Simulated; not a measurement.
Level of theory: DFT PBE, scalar-relativistic, plane waves, PAW. All cells share a 420 eV cutoff and Γ-centred k meshes spaced at most about 0.3 Å⁻¹ (about 0.25 or finer for metals, 2π included). No spin polarisation.

All energies are static (0 K, no zero-point motion).

Compare these two cells of La₂LuN₃, each relaxed at this level.

A.

```
La Lu N
1.0
     5.22057    0.00000    0.00000
     0.00000    5.22057    0.00000
     0.00000    0.00000    4.62865
La Lu N
2 1 3
Cartesian
  2.6103 0.0000 0.0000
  0.0000 2.6103 0.0000
  0.0000 0.0000 2.3143
  2.6103 0.0000 2.3143
  0.0000 2.6103 2.3143
  0.0000 0.0000 0.0000
```

B.

```
La Lu N
1.0
     3.61852    0.00000    0.00000
    -1.80926    3.13373    0.00000
     0.00000    0.00000    8.93793
La Lu N
2 1 3
Direct
  0.33333 0.66667 0.67607
  0.66667 0.33333 0.32393
  0.00000 0.00000 0.00000
  0.00000 0.00000 0.50000
  0.33333 0.66667 0.14900
  0.66667 0.33333 0.85100
```

Task: Which is lower in energy, and by how much?

Result: B is lower, by 0.66 eV/atom. A has space group P4/mmm (No. 123), 21.0 Å³/atom and no gap on its mesh; B has La and Lu ordered on rock salt sites, space group P-3m1 (No. 164), 16.9 Å³/atom and a gap of 0.24 eV. Counting N atoms around La and Lu (those within 1.25 times the shortest such distance or 1.15 times the sum of covalent radii; a plus sign parts nearer from farther groups), A has La 2+2, Lu 2+4 and B has La 6, Lu 6. The denser one is the lower, and pressure would at first widen the difference. Both come from invented guesses.

Kohn–Sham gaps at this level usually fall short of measured ones. Cells relaxed within their symmetry can be saddle points.
